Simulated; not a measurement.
Relaxed sheet of MoS2 (a trial structure of the 1H type):

```yaml
crystal:
  lattice:
    - [3.15381, 0.00000, 0.00000]
    - [-1.57691, 2.73128, 0.00000]
    - [0.00000, 0.00000, 32.00000]
  periodic: [true, true, false]
  atoms:
    - { symbol: Mo, position: [0.00000, 0.00000, 0.50000] }
    - { symbol: S, position: [0.33333, 0.66667, 0.54899] }
    - { symbol: S, position: [0.33333, 0.66667, 0.45101] }
```

These are results of DFT PBE+D3(BJ), scalar-relativistic, plane waves, PAW, not measurements. Plane waves to 420 eV, a k mesh through Γ of 12×12×1 on the computed 3-atom cell and Gaussian smearing (0.02 eV); no spin polarisation. The sheet is isolated along c (Coulomb cut-off).

Atoms relax at each strain; stress is positive in compression. Unstrained: gap 1.78 eV, thickness 3.135 Å.

(1) How does it respond to biaxial strain of -4, -2, +2, +4, +7 %?

Gaps are read on the k points sampled, so a band crossing between them can be missed.

Answers

(1)
```tsv
strain (%)	ΔE (meV/cell)	σxx (N/m)	σyy (N/m)	gap	thickness (Å)
-4	158.7	7.99	7.99	1.68 eV	3.226
-2	38.2	3.69	3.69	1.81 eV	3.179
+2	35.0	-3.13	-3.13	1.39 eV	3.094
+4	135.1	-5.82	-5.82	0.97 eV	3.055
+7	391.8	-9.11	-9.11	0.44 eV	3.003
```

Wall time of the runs with 3 atoms in the input, where recorded: PBE+D3(BJ) cell relaxation, 6.8 s; PBE+D3(BJ) relaxation (5 runs), 10 to 14 s each. They ran on 2 threads of Intel Xeon 6975P-C (Granite Rapids). The times give a sense of scale, and aren't a controlled comparison. The hosts were shared with other jobs. The program was a development build.
